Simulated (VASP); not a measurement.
# Input and output of a VASP r²SCAN single-point calculation on TlBr (strained rocksalt)

INCAR

```
NSW = 0
ISMEAR = 0
METAGGA = R2SCAN
IBRION = -1
NBANDS = 17
ISIF = 2
PREC = Accurate
SIGMA = 0.01
LCHARG = .FALSE.
ALGO = Normal
LASPH = .TRUE.
LREAL = .FALSE.
NELM = 120
EDIFF = 1E-7
ENCUT = 520
LWAVE = .FALSE.
```

KPOINTS

```
KPOINTS created by Atomic Simulation Environment
0
Gamma
6 6 6
0 0 0
```

KPOINTS_OPT

```
special points
8
Reciprocal
0.0000000000 0.0000000000 0.0000000000 1
0.5000000000 0.0000000000 0.5000000000 1
0.6250000000 0.2500000000 0.6250000000 1
0.3750000000 0.3750000000 0.7500000000 1
0.5000000000 0.5000000000 0.5000000000 1
0.5000000000 0.2500000000 0.7500000000 1
0.0000000000 0.0000000000 0.5000000000 1
0.0000000000 0.5000000000 0.0000000000 1
```

POSCAR

```
Tl Br
 1.0000000000000000
     0.0449326942000000    3.3407207577000002    3.3407207577000002
     3.3407207577000002    0.0449326942000000    3.3407207577000002
     3.3856534519000001    3.3856534519000001    0.0000000000000000
 Tl  Br
   1   1
Cartesian
  0.0000000000000000  0.0000000000000000  0.0000000000000000
  3.3856534519000001  3.3856534519000001  3.3407207577000002
```

VASP ran with the recommended PBE PAW datasets (20 valence electrons in the cell).

Command

```
mpirun -np 1 vasp_std
```

From OUTCAR

```
k-points           NKPTS =     46   k-points in BZ     NKDIM =     46   number of bands    NBANDS=     17

   NELECT =      20.0000    total number of electrons

   dimension x,y,z NGX =    36 NGY =   36 NGZ =   36
   dimension x,y,z NGXF=    72 NGYF=   72 NGZF=   72

  energy-cutoff  :      520.00
  volume of cell :       74.55
      direct lattice vectors                 reciprocal lattice vectors
     0.044932694  3.340720758  3.340720758    -0.151708784  0.151708784  0.149668301
     3.340720758  0.044932694  3.340720758     0.151708784 -0.151708784  0.149668301
     3.385653452  3.385653452  0.000000000     0.147681978  0.147681978 -0.149668301

 k-points in reciprocal lattice and weights: KPOINTS created by Atomic Simulation Env
   0.00000000  0.00000000  0.00000000       0.005
   0.16666667  0.00000000  0.00000000       0.019
   0.33333333  0.00000000  0.00000000       0.019
   0.50000000  0.00000000  0.00000000       0.009
   0.16666667  0.16666667  0.00000000       0.009
   0.33333333  0.16666667  0.00000000       0.019
   0.50000000  0.16666667  0.00000000       0.019
  -0.33333333  0.16666667  0.00000000       0.019
   ...

 E-fermi :   1.1396

 k-point     1 :       0.0000    0.0000    0.0000
  band No.  band energies     occupation
      1     -13.2743      2.00000
      2      -9.2976      2.00000
      3      -9.2966      2.00000
      4      -9.2946      2.00000
      5      -9.2784      2.00000
      6      -9.2769      2.00000
      7      -3.0849      2.00000
      8      -0.7072      2.00000
      9      -0.6642      2.00000
     10      -0.6174      2.00000
     11       7.6860      0.00000
     12       7.6892      0.00000
     13       7.7092      0.00000
     14       9.5124      0.00000
     15       9.6473      0.00000
     16       9.8057      0.00000
     17      10.0292      0.00000

 k-point     2 :       0.1667    0.0000    0.0000
  band No.  band energies     occupation
      1     -13.2353      2.00000
      2      -9.2973      2.00000
      3      -9.2931      2.00000
      4      -9.2908      2.00000
      5      -9.2831      2.00000
      6      -9.2812      2.00000
      7      -3.4169      2.00000
      8      -0.6699      2.00000
      9      -0.6196      2.00000
     10      -0.2017      2.00000
     11       6.0640      0.00000
     12       6.9164      0.00000
     13       6.9462      0.00000
     14       9.2984      0.00000
     15      10.0184      0.00000
     16      10.2182      0.00000
     17      11.7247      0.00000

 k-point     3 :       0.3333    0.0000    0.0000
  band No.  band energies     occupation
      1     -13.1551      2.00000
      2      -9.3076      2.00000
      3      -9.3037      2.00000
      4      -9.2963      2.00000
      5      -9.2722      2.00000
      6      -9.2693      2.00000
      7      -3.9135      2.00000
      8      -0.5885      2.00000
      9      -0.5554      2.00000
     10       0.5697      2.00000
     11       4.2818      0.00000
     12       5.9229      0.00000
     13       5.9745      0.00000
     14       9.5721      0.00000
     15      11.2258      0.00000
     16      11.4523      0.00000
     17      13.3164      0.00000

 k-point     4 :       0.5000    0.0000    0.0000
  band No.  band energies     occupation
      1     -13.1138      2.00000
      2      -9.3160      2.00000
      3      -9.3109      2.00000
      4      -9.2981      2.00000
      5      -9.2642      2.00000
      6      -9.2621      2.00000
      7      -4.1180      2.00000
      8      -0.5440      2.00000
      9      -0.5202      2.00000
     10       1.0058      2.00000
     11       3.5087      0.00000
     12       5.5343      0.00000
     13       5.5953      0.00000
     14      10.2856      0.00000
     15      12.2702      0.00000
     16      12.5858      0.00000
     17      12.9184      0.00000

 k-point     5 :       0.1667    0.1667    0.0000
  band No.  band energies     occupation
      1     -13.2279      2.00000
      2      -9.3025      2.00000
      3      -9.2879      2.00000
      4      -9.2857      2.00000
      5      -9.2851      2.00000
      6      -9.2742      2.00000
      7      -3.4167      2.00000
      8      -0.8364      2.00000
      9      -0.7361      2.00000
     10      -0.0097      2.00000
     11       5.5412      0.00000
     12       7.2790      0.00000
     13       7.3328      0.00000
     14       8.5125      0.00000
     15      10.9247      0.00000
     16      10.9716      0.00000
     17      11.1771      0.00000

 k-point     6 :       0.3333    0.1667    0.0000
  band No.  band energies     occupation
      1     -13.1709      2.00000
      2      -9.3001      2.00000
      3      -9.2881      2.00000
      4      -9.2873      2.00000
      5      -9.2745      2.00000
      6      -9.2654      2.00000
      7      -3.6853      2.00000
      8      -0.8714      2.00000
      9      -0.7643      2.00000
     10       0.2021      2.00000
     11       4.8099      0.00000
     12       6.3797      0.00000
     13       6.7052      0.00000
     14       8.8054      0.00000
     15      11.4165      0.00000
     16      11.9978      0.00000
     17      12.8900      0.00000

 k-point     7 :       0.5000    0.1667    0.0000
  band No.  band energies     occupation
      1     -13.1203      2.00000
      2      -9.3023      2.00000
      3      -9.2944      2.00000
      4      -9.2883      2.00000
      5      -9.2604      2.00000
      6      -9.2600      2.00000
      7      -3.9083      2.00000
      8      -0.8998      2.00000
      9      -0.7405      2.00000
     10       0.4238      2.00000
     11       4.2743      0.00000
     12       5.9563      0.00000
     13       5.9816      0.00000
     14       9.8930      0.00000
     15      11.8360      0.00000
     16      12.8015      0.00000
     17      12.8490      0.00000

 k-point     8 :      -0.3333    0.1667    0.0000
  band No.  band energies     occupation
      1     -13.1279      2.00000
      2      -9.3081      2.00000
      3      -9.2934      2.00000
      4      -9.2904      2.00000
      5      -9.2695      2.00000
      6      -9.2551      2.00000
      7      -3.8887      2.00000
      8      -1.0508      2.00000
      9      -0.5639      2.00000
     10       0.6150      2.00000
     11       4.0778      0.00000
     12       5.7115      0.00000
     13       6.2479      0.00000
     14      10.3110      0.00000
     15      11.2022      0.00000
     16      12.0801      0.00000
     17      13.1441      0.00000

 k-point     9 :      -0.1667    0.1667    0.0000
  band No.  band energies     occupation
      1     -13.1859      2.00000
      2      -9.3001      2.00000
      3      -9.2969      2.00000
      4      -9.2892      2.00000
      5      -9.2834      2.00000
      6      -9.2671      2.00000
      7      -3.6617      2.00000
      8      -0.9309      2.00000
      9      -0.5284      2.00000
     10       0.3105      2.00000
     11       4.8330      0.00000
     12       6.1006      0.00000
     13       6.7503      0.00000
     14       9.8491      0.00000
     15      10.1392      0.00000
     16      11.1620      0.00000
     17      12.2116      0.00000

 k-point    10 :       0.3333    0.3333    0.0000
  band No.  band energies     occupation
      1     -13.1597      2.00000
      2      -9.3093      2.00000
      3      -9.2688      2.00000
      4      -9.2659      2.00000
      5      -9.2645      2.00000
      6      -9.2387      2.00000
      7      -3.4138      2.00000
      8      -1.1047      2.00000
      9      -0.9863      2.00000
     10      -0.6438      2.00000
     11       5.5037      0.00000
     12       7.2462      0.00000
     13       7.2962      0.00000
     14       7.5320      0.00000
     15      12.1245      0.00000
     16      12.9012      0.00000
     17      13.4473      0.00000

 k-point    11 :       0.5000    0.3333    0.0000
  band No.  band energies     occupation
      1     -13.1330      2.00000
      2      -9.3049      2.00000
      3      -9.2746      2.00000
      4      -9.2671      2.00000
      5      -9.2566      2.00000
      6      -9.2083      2.00000
      7      -3.3384      2.00000
      8      -1.5439      2.00000
      9      -1.0864      2.00000
     10      -0.6040      2.00000
     11       5.8617      0.00000
     12       6.4766      0.00000
     13       6.9059      0.00000
     14       8.3807      0.00000
     15      13.1197      0.00000
     16      13.3398      0.00000
     17      13.5206      0.00000

 ...

  Total        0.0002150      0.0002150     -0.0008018     -0.0327967      0.0000000      0.0000000
  in kB        0.0046209      0.0046209     -0.0172313     -0.7048037      0.0000000      0.0000000
  external PRESSURE =      -0.0026631 kB  Pullay stress =       0.0000000 kB

 POSITION                                       TOTAL-FORCE (eV/Angst)
 -----------------------------------------------------------------------------------
      0.00000      0.00000      0.00000         0.000000      0.000000     -0.000000
      3.38565      3.38565      3.34072         0.000000     -0.000000      0.000000
 -----------------------------------------------------------------------------------
    total drift:                                0.000000      0.000000      0.000000

  FREE ENERGIE OF THE ION-ELECTRON SYSTEM (eV)
  ---------------------------------------------------
  free  energy   TOTEN  =       -68.3813952354 eV

  energy  without entropy=      -68.3813952354  energy(sigma->0) =      -68.38139524
```

```json
{"gap between bands v and c": "2.45 eV", "least direct gap": "2.50 eV", "pressure": "0.0 GPa"}
```

Band v is the last that the valence electrons fill when counted band by band, and c is the next.

The run took about 2.8 min on one core of a shared host (Intel Xeon Platinum 8488C) and held 0.26 GiB at most.
